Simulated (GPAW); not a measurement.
CuO:

```
CELL_PARAMETERS angstrom
3.17550 0.00000 0.00000
0.00000 3.17550 0.00000
0.00000 0.00000 4.64953
ATOMIC_POSITIONS crystal
Cu 0.00000 0.00000 0.00000
Cu 0.50000 0.50000 0.00000
O 0.50000 0.00000 0.26700
O 0.00000 0.50000 0.73300
```

The cell was built by a generator and needn't be a form met in nature.

Base run:

| Item | Value |
| --- | --- |
| Program | GPAW 26.7.0 |
| Functional | r2SCAN |
| Potentials or basis | GPAW PAW data sets (gpaw-data 1.2.1) |
| Cutoff | 800 eV |
| Basis | pw |
| k mesh | 7 × 7 × 5 |
| Occupations | fermi-dirac, width 0.05 eV |
| Spin | no spin polarisation |
| Hubbard terms | Cu d U = 4 eV |

Its results: band gap on the k mesh none (metal or under the smearing width); pressure 10.4 GPa; largest force 1.215 eV/Å.

Q: The run is repeated on the same cell with these changes: hubbard terms from Cu d U = 4 eV to Cu d U = 1 eV. What comes out?

A: Band gap on the k mesh none (metal or under the smearing width); pressure 11.9 GPa; largest force 1.212 eV/Å.

Caveats: with this Cu data set, volumes or pressures lay over 1.5 % or 2 GPa off other programs in two to four cells of ten; the PAW data sets were made with another functional, which shifts forces and pressure a little; the run has no spin polarisation; U without spin polarisation on a metal has little footing.

Two timed runs behind this (r2SCAN+U single point; inputs of 4 atoms) took 2.7 min of wall time each, on one thread of Arm Neoverse V1. The hosts were shared, so the times are rough.
